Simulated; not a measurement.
## NaNdS₂ in the NaFeO2-type structure

Level of theory: DFT, PBE+U (U_eff = 6 eV on Nd 4f), scalar-relativistic, collinear spin; plane waves to 420 eV with PAW datasets, Γ-centred 6×6×6 mesh, 0.05 eV Gaussian smearing. The datasets are the program's generated set soft_2.

```cif
data_structure
_symmetry_space_group_name_H-M 'P 1'
_symmetry_Int_Tables_number 1
_cell_length_a 7.0941
_cell_length_b 7.0941
_cell_length_c 7.0941
_cell_angle_alpha 33.852
_cell_angle_beta 33.852
_cell_angle_gamma 33.852
_cell_volume 98.73
loop_
_atom_site_label
_atom_site_type_symbol
_atom_site_fract_x
_atom_site_fract_y
_atom_site_fract_z
_atom_site_occupancy
Na1 Na 0.50000 0.50000 0.50000 1
Nd1 Nd 0.00000 0.00000 0.00000 1
S1 S 0.25599 0.25599 0.25599 1
S2 S 0.74401 0.74401 0.74401 1
```

The structure was built from a prototype; whether the compound forms in it isn't claimed.

Magnetic state: ferromagnetic, site spin moments Nd 2.98 μB.

The cell is relaxed to zero pressure at this level.

Path: Γ–T–H2 | H0–L–Γ–S0 | S2–F–Γ, with Γ = (0.000, 0.000, 0.000), T = (0.500, 0.500, 0.500), H2 = (0.812, 0.188, 0.500), H0 = (0.500, -0.188, 0.188), L = (0.500, 0.000, 0.000), S0 = (0.344, -0.344, 0.000), S2 = (0.656, 0.000, 0.344), F = (0.500, 0.000, 0.500) in reciprocal vectors of the calculation's cell.

Task: Is it a metal or an insulator, and if it has a gap, where are the band edges on this path?

Result: An insulator with a gap of 2.19 eV on the path, the valence band topping at Γ and the conduction band bottoming at F; the smallest direct gap is 2.61 eV.

Bands as a text map, energy in eV from the Fermi level (dashes), each leg drawn with the same width, + spin up, o spin down, # both:
```
  2.86 |###oooooooo   ooo#oooooooooo######oo###oooooooooooo##+#
  2.57 |ooo######ooo+###+ #o         #ooo####  ##           +oo
  2.29 |+++++++++####+     +o      oo+++++       #o        o#++
  2.00 |+++++++++++++++++++++######++++++++++++++++#++++++#++++
  1.71 |++++++++++++++++++++++++++++++++++++++++++++#++++#+++++
  1.43 |                                           ++oooo+     
  1.14 |                                             ++++      
  0.86 |                                                       
  0.57 |                                                       
  0.29 |                                                       
  0.00 |-------------------------------------------------------
 -0.29 |                                                       
 -0.57 |                                                       
 -0.86 |                                                       
 -1.14 |########+                   #######                ####
 -1.43 |  #     ######        ########   #+#      ###+++++##o# 
 -1.71 |   #     ##   ####  +######      #o # ####   #####  +  
 -2.00 |    ##  # ####### ###       #     +### ######o      o  
 -2.29 |      #     #   ### ##   o        o######  ####### #   
 -2.57 |ooo#############  ### ########ooo## ##   #############o
 -2.86 |+++     #o#   ####  o####  ###+++################# ##++
 -3.14 |      #### #o#######+    ##        #  ###         #    
 -3.43 |    o#    ####     ##    ###      # ##   ##        #   
 -3.71 |  o#+                ####   ##   #         ##    #  #  
 -4.00 |##+                           ###            ####    ##
 -4.29 |                                                       
 -4.57 |                                                       
 -4.86 |                                                       
        Γ      T      HH       L       Γ       SS      F      Γ
```

Formal charges Na⁺, Nd³⁺, S²⁻ leave Nd³⁺ with an open 4f³ shell. A part-filled shell gives a gap only if something splits it: here the Hubbard U pushes the occupied f orbitals down and the empty ones up, perhaps past the metal's d band, and the gap is 2.19 eV.

Within 0.6 eV of the edges the projected states are 92 % S 3p at the top of the valence band and 67 % Nd 4f at the bottom of the conduction band. The lowest excitation takes an electron from S to Nd, the pattern of a charge-transfer insulator.

It ran for 43 s on 2 threads of Arm Neoverse V1 (shared host), peak memory 0.89 GiB.

Open d and f shells can converge to several self-consistent states; this is the one that the run reached. For elements this heavy, spin–orbit coupling would shift levels and gaps; it isn't included here. The order of the orbitals lowers the symmetry: the run keeps 6 of the 12 point operations that the cell and its moments have. Site moments are of spin, integrated over atomic spheres.

The state of the open shells isn't shown to be the lowest, and forces and pressures are less sure for it.
